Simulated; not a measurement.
# Notes on SrHC

```xyz
6
Lattice="3.6746 0.0011 0.0014 0.0011 3.5994 0.0232 0.0027 0.0449 7.0733" Properties=species:S:1:pos:R:3 pbc="T T T"
Sr    3.6600    1.8207    1.4181
Sr    1.8028    0.0391    5.6657
H     0.0377    3.6122    7.0475
H     1.8355    1.7893    0.0506
C     0.0084    1.8379    4.9657
C     1.8486    0.0481    2.1127
```

Method: r2SCAN, no spin polarisation; PAW, plane waves to 500 eV, 5×5×3 (shifted by 0.5, 0.5, 0 steps) mesh, cold occupations (width 0.1548 eV), atoms fixed.

Problem. Metal or insulator?

Solution. It is a metal, with about 7.2 states/eV a cell as the mean within 0.25 eV of the Fermi level, mostly C p (89 %).

Problem. Which atom feels the largest force, and which way?

Solution. The largest is on Sr2: 1.42 eV/Å, components (0.47, 0.03, -1.34). It makes 147° with the line to a nearest neighbour, H3 at 2.23 Å, pointing away from it.

Problem. Describe some of the short contacts.

Solution. Sr–H at 2.23 Å: least valence density 0.23 e/Å³ and ELF 0.15 there. H–H at 2.53 Å: least valence density 0.09 e/Å³ and ELF 0.07 there. Sr–C at 2.63 Å: least valence density 0.23 e/Å³ and ELF 0.14 there. Both are smooth PAW fields, read partly inside the augmentation spheres.

Problem. Is it stable against the elements?

Solution. 1.46 eV an atom against the elements' usual phases (free molecules for gases, crystals otherwise, with no correction for O₂ or N₂), so at this geometry it isn't bound against them. Relaxing would lower it.

Problem. What does the stress say?

Solution. The pressure is 6.8 GPa (compression positive), so with the atoms held at these fractions the cell would first expand; the forces are large, so a full relaxation may end otherwise. The principal stresses -2.0, 10.0, 12.4 GPa differ, so its shape would change too.

Origin: a known structure type with other elements, at an estimated volume, so it need not be a known compound. Caveats: many states at the Fermi level without spin polarisation, so a magnetic state may lie lower; the k mesh is coarse if the cell is a metal; wide smearing.

Time and hardware: the run behind this (6 atoms in its input) took 28 s (wall time) on one thread (processor not recorded). The program was a development build.
